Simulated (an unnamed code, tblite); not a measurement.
## A script for TlF (GFN1-xTB)

These are simulated results from tblite 0.8.0, not measurements. The cell was built from a prototype and was relaxed with r2SCAN in plane waves (unnamed code). It may be hypothetical. It is a single sheet, repeated along a and b, with vacuum along c. All runs are without spin polarisation.

In-plane lattice: a = 3.898 Å, b = 3.898 Å, γ = 120.0°; thickness between the outer nuclei 0.98 Å. Tl has 3 F at 2.46 Å; F has 3 Tl at 2.46 Å.

tblite solves periodic systems at the zone centre alone, so the script builds a cluster of 3×3×1 conventional cells (18 atoms), which folds in a coarse mesh of k points.

The script, run.py:

```python
import json
from ase import Atoms
from ase.build import make_supercell
from ase.units import Bohr, GPa, Hartree
from tblite.interface import Calculator

atoms = Atoms(['Tl', 'F'],
              cell=[[3.89846323, 0.0, 0.0], [-1.94923162, 3.37616819, 0.0], [0.0, 0.0, 24.6]],
              scaled_positions=[[0.333333333, 0.666666667, 0.313394904], [0.666666667, 0.333333333, 0.353271763]],
              pbc=True)
cluster = make_supercell(atoms, [[3, 0, 0], [0, 3, 0], [0, 0, 1]])
calc = Calculator('GFN1-xTB', cluster.numbers, cluster.positions / Bohr, lattice=cluster.cell[:] / Bohr, periodic=cluster.pbc)
calc.set('temperature', 0.02 / Hartree)
calc.set('max-iter', 150)
res = calc.singlepoint()
levels = res.get('orbital-energies') * Hartree
nv = round(res.get('orbital-occupations').sum() / 2)
cells = len(cluster) // len(atoms)
out = {'energy_per_cell': res.get('energy') * Hartree / cells, 'homo': levels[nv - 1], 'lumo': levels[nv],
       'stress': (-res.get('virial') * Hartree / cluster.get_volume() / GPa).tolist(), 'charges': res.get('charges')[:len(atoms)].tolist(), 'electrons': 2 * nv / cells}
json.dump(out, open('results.json', 'w'))
for key, value in out.items():
    print(key, value)
```

Command: `python run.py`.

The log:

```
------------------------------------------------------------
  cycle        total energy    energy error   density error
------------------------------------------------------------
      1     -56.88477976901  -5.6863243E+01   5.8849746E-01
      2     -57.64065675894  -7.5587699E-01   1.9588870E-01
      3     -57.68810186803  -4.7445109E-02   8.5768842E-02
      4     -57.60969646557   7.8405402E-02   1.7321714E-01
      5     -57.45322327370   1.5647319E-01   2.3811065E-01
      6     -57.69831755180  -2.4509428E-01   6.8547612E-02
      7     -57.71675772519  -1.8440173E-02   7.4327345E-03
      8     -57.71699824017  -2.4051499E-04   5.0328480E-04
      9     -57.71699917998  -9.3981002E-07   1.2139585E-04
     10     -57.71699924290  -6.2921153E-08   2.7453462E-06
------------------------------------------------------------

energy_per_cell -174.50661628519524
homo -10.632821017060154
lumo -7.485564458322037
stress [[0.5040252680528358, -6.230283489059668e-05, -9.787475384005587e-08], [-6.230283489062383e-05, 0.503953326931768, 5.651500710517631e-08], [-9.787475383540701e-08, 5.651500709523117e-08, 0.32398701279237463]]
charges [0.45295388953245574, -0.45295231772077216]
electrons 10.0
```

The cycle table is in hartree for the whole cluster, and the lines after it are in eV (the energy for one cell). The printed stress is in GPa and positive in compression, and the pressure is its mean diagonal, here averaged over the vacuum too.

GFN1-xTB gives a gap of 3.15 eV. On the same cell, plane-wave PBE (unnamed code, 12×12×1 k points and the special points) gives a gap of 3.11 eV and r2SCAN a gap of 3.63 eV; on shared hosts these took about 11 and 37 core-seconds on the 2-atom cell. Spin-orbit coupling, left out in all these runs, can cut or reorder the gap by tenths of an eV, up to about 1 eV with Pb or Bi. xTB was fitted to molecules, so gaps, charges and pressures of solids can be far off, and the gap also depends on the size of the cluster.

xTB was fitted mostly to molecules, and a small cluster samples few k points, so gaps, pressures and kinks along a curve can be far from a solid's.

Spin-orbit coupling is left out; in compounds of Pb, Bi, Tl or Hg it can lower a gap by up to about 1 eV, split its edges or invert the bands.
